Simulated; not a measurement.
**Structures of SnO$_{3}$: which is lowest?**

Plane-wave DFT with scalar-relativistic PAW potentials, cutoff 420 eV, Γ-centred meshes chosen by cell and gap, Gaussian smearing with energies taken to zero width. Every cell was relaxed (cell and atoms) in a run of its own, within the symmetry of its start. Functional: PBE.

Relaxed structures (starts from databases or built by putting these elements on another compound's sites):
A. Fm-3m, 4 atoms in the computed cell, a = 5.395 Å; sites (symmetry × multiplicity) Sn m-3m × 4, O -43m × 8 + m-3m × 4; start: built
B. Cmcm, 8 atoms in the computed cell, a = 3.288 Å, b = 18.373 Å, c = 3.288 Å; sites (symmetry × multiplicity) Sn m2m × 4, O m2m × 4 + m2m × 4 + m2m × 4; start: built
C. P6_3/mmc, 8 atoms in the computed cell, a = 3.679 Å, c = 7.912 Å; sites (symmetry × multiplicity) Sn -6m2 × 2, O -6m2 × 2 + 3m. × 4; start: built
D. P6_3/mmc, 8 atoms in the computed cell, a = 4.464 Å, c = 5.086 Å; sites (symmetry × multiplicity) Sn -6m2 × 2, O mm2 × 6; start: built

Q: Rank them by energy. Could pressure change the order?

A:
| structure | group | E − E(lowest) (meV/atom) | V (Å³/atom) | gap on mesh (eV) |
| --- | --- | --- | --- | --- |
| C | P6_3/mmc | 0.0 | 11.59 | 0.00 |
| B | Cmcm | 113 | 12.42 | 0.00 |
| A | Fm-3m | 460 | 9.81 | 0.00 |
| D | P6_3/mmc | 493 | 10.97 | 0.42 |

C is lowest, 113 meV/atom under B. A is denser by 1.78 Å³/atom, so pressure favours it: ΔE/ΔV, with ΔE in eV and 1 eV/Å³ = 160.2 GPa, gives about 42 GPa for equal enthalpy if both cells were rigid; at such pressures compression changes ΔV much, so this is a scale only. Other structures may lie lower than all of these, and vibrations aren't counted.

Cost: 4 timed runs behind this (PBE cell relaxation; inputs of 4 to 8 atoms) took 12 s to 14 min of wall time each, on one thread of Arm Neoverse V2 (where recorded). Some hosts were shared, and the program was a development build.
